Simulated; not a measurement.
**Levels of theory for Ge₂TeS (ordering on rocksalt)**

All numbers come from a plane-wave code. All values are calculated for a non-magnetic cell, which may be hypothetical.

Ge₂TeS, ordered on the rocksalt lattice (P4/mmm) with 4 atoms a cell, relaxed with r2SCAN. Space group P4/mmm (No. 123), tetragonal; conventional cell a = 4.043 Å, c = 5.739 Å, 23.45 Å³ an atom. S has 6 Ge at 2.86–2.87 Å; Ge has 4 Te at 2.86 Å and 2 S at 2.87 Å; Te has 6 Ge at 2.86–2.87 Å; Ge has 4 S at 2.86 Å and 2 Te at 2.87 Å.

```cif
data_structure
_symmetry_space_group_name_H-M 'P4/mmm'
_symmetry_Int_Tables_number 123
_cell_length_a 4.0425
_cell_length_b 4.0425
_cell_length_c 5.7391
_cell_angle_alpha 90.000
_cell_angle_beta 90.000
_cell_angle_gamma 90.000
_cell_volume 93.79
loop_
_atom_site_label
_atom_site_type_symbol
_atom_site_symmetry_multiplicity
_atom_site_Wyckoff_symbol
_atom_site_fract_x
_atom_site_fract_y
_atom_site_fract_z
_atom_site_occupancy
S1 S 1 a 0.00000 0.00000 0.00000 1
Ge1 Ge 1 b 0.00000 0.00000 0.50000 1
Te1 Te 1 d 0.50000 0.50000 0.50000 1
Ge2 Ge 1 c 0.50000 0.50000 0.00000 1
```

Relaxed lattice by functional, symmetry kept:
```
functional  k mesh  a (Å)  c (Å)  volume (Å³/atom)
       PBE   6×6×4  4.070  5.785             23.96
    r2SCAN   6×6×4  4.043  5.739             23.45
```

Band edges at fixed r2SCAN geometry:
```json
{"level": "PBE", "k mesh": "6×6×4", "gap (eV)": "none (overlap 0.20)", "kind": "–", "edges": "–", "least direct gap (eV)": "–", "rough cost": "12 core-seconds"}
{"level": "PBE+SOC", "k mesh": "6×6×4", "gap (eV)": "none (overlap 0.14)", "kind": "–", "edges": "–", "least direct gap (eV)": "–", "rough cost": "60 core-seconds"}
{"level": "r2SCAN", "k mesh": "6×6×4", "gap (eV)": "none (overlap 0.13)", "kind": "–", "edges": "–", "least direct gap (eV)": "–", "rough cost": "16 core-seconds"}
{"level": "HSE06", "k mesh": "4×4×4", "gap (eV)": "0.04", "kind": "indirect", "edges": "R → R–A (0.10)", "least direct gap (eV)": "0.23", "rough cost": "4 core-minutes"}
```
All runs use a smearing of 0.02 eV.
Wave cutoffs: 420 eV, 500 eV (r2SCAN).
Points off the special ones are mesh points or PBE's searched band edges, reused at the other levels.
Costs come from shared machines and give only the order; PBE's includes the band path.

HSE06 gives an indirect gap of 0.04 eV, from R to R–A (0.10 of the way from R); the least direct gap is 0.23 eV at R–A (0.10 of the way from R). (With 0.02 eV of smearing so small a gap leaves both edges partly filled, and it could close between the points sampled.) PBE+SOC gives no gap: the lowest nominally empty band dips 0.14 eV below the top of the last filled one (its bottom at R–A (0.10 of the way from R), the top at R), so the cell is a metal or semimetal at this level.

The levels disagree on the kind of gap: indirect with HSE06; no gap with PBE, PBE+SOC, r2SCAN.

Only the levels marked +SOC include spin-orbit coupling.

The meshes of the hybrids are coarse, so their gaps aren't converged to the digits shown.
